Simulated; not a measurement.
All numbers below come from DFT PBE, scalar-relativistic, plane waves, PAW. All cells share a 420 eV cutoff and Γ-centred k meshes spaced about 0.3 Å⁻¹ or finer (0.25 for metals, 2π included). Collinear spin where magnetic atoms keep a moment.

Relaxed structures of NbHg3Sb4, with energies over the first row. Coordination counts Sb atoms around Hg and Nb (those within 1.25 times the shortest such distance or 1.15 times the sum of covalent radii; a plus sign parts nearer from farther groups; the shortest distance is added where it is long for a bond; a slash parts the counts of unlike sites).

| # | form | sites | V (Å³/atom) | coordination | ΔE (meV/atom) | moments |
| --- | --- | --- | --- | --- | --- | --- |
| 1 | P4/mmm | Nb 1a; Hg 2f, 1d; Sb 4k | 30.3 | Nb 8, Hg 4 from 3.6 Å/8 from 3.5 Å | 0 | no moments |
| 2 | Cmmm | Nb 2d; Hg 4e, 2c; Sb 4g, 4j | 27.1 | Nb 6, Hg 2+4/6 | 4 | no moments |
| 3 | P4/mmm | Nb 1a; Hg 2g, 1b; Sb 2h, 2h | 24.6 | Nb 8, Hg 8 from 3.2 Å/8 from 3.3 Å | 7 | no moments |
| 4 | P-43m | Nb 1a; Hg 3d; Sb 4e | 34.6 | Nb 4, Hg 4 | 70 | no moments |

A further structure, relaxed alike (ferromagnetic moments up to 1.0 μB):

```
CELL_PARAMETERS angstrom
6.35246 0.00000 0.00000
-3.17623 5.50139 0.00000
0.00000 0.00000 5.88094
ATOMIC_POSITIONS crystal
Nb 0.00000 0.00000 0.50000
Hg 0.50000 0.00000 0.00000
Hg 0.00000 0.50000 0.00000
Hg 0.50000 0.50000 0.00000
Sb 0.50000 0.00000 0.50000
Sb 0.00000 0.50000 0.50000
Sb 0.50000 0.50000 0.50000
Sb 0.00000 0.00000 0.00000
```

**Question.** Place it among the others.

**Answer.** It is the highest, 121 meV/atom above row 1, with space group P6/mmm (No. 191) and 25.7 Å³/atom. Counting Sb atoms around Hg and Nb, this cell has Nb 8, Hg 4 and row 1 has Nb 8, Hg 4 from 3.6 Å/8 from 3.5 Å. Nb is surrounded by 2 Sb at 2.94 Å and 6 Sb at 3.18 Å; around Hg lie 2 Sb at 2.94 Å, 2 Sb at 3.18 Å and 4 Hg at 3.18 Å; around Sb on a site of symmetry mmm lie 2 Hg at 2.94 Å, 2 Nb at 3.18 Å and 4 Sb at 3.18 Å; Sb on a site of symmetry 6/mmm is surrounded by 2 Nb at 2.94 Å and 6 Hg at 3.18 Å.

Even the lowest cell shown lies +0.11 eV/atom against the elements' standard structures at this level. For metals, differences of a few meV/atom aren't resolved. These runs have no spin–orbit coupling, which can matter for Hg and Sb. The magnetic state reached may not be the lowest. Trial moments fell under 0.15 μB along the way in P4/mmm, Cmmm and P-43m; another start might hold them. Row 1 has imaginary phonons (to 40i cm⁻¹ on its k mesh, which matters in a metal), so it may be a saddle point. Other cells relaxed within their symmetry can be saddle points. Some candidate types were left out of the draw beforehand, so a known form may be missing.

Wall times, where recorded: PBE single point (4 runs, 8 atoms), 50 s to 1.9 min each on one thread; PBE cell relaxation (5 runs, 8 atoms), 3.2 to 12 min each on one thread; PBE phonon run, 15 min on 3 threads. They ran on Arm Neoverse V1. Launch command of the longest: `dft run input.yaml --threads 3 --pin off --max-ram 7680MiB --backend cpu --events-out ev --progress --plain --runs-dir out`. The times give a sense of scale, and aren't a controlled comparison. The hosts were shared, so the times are rough. The program was a development build.
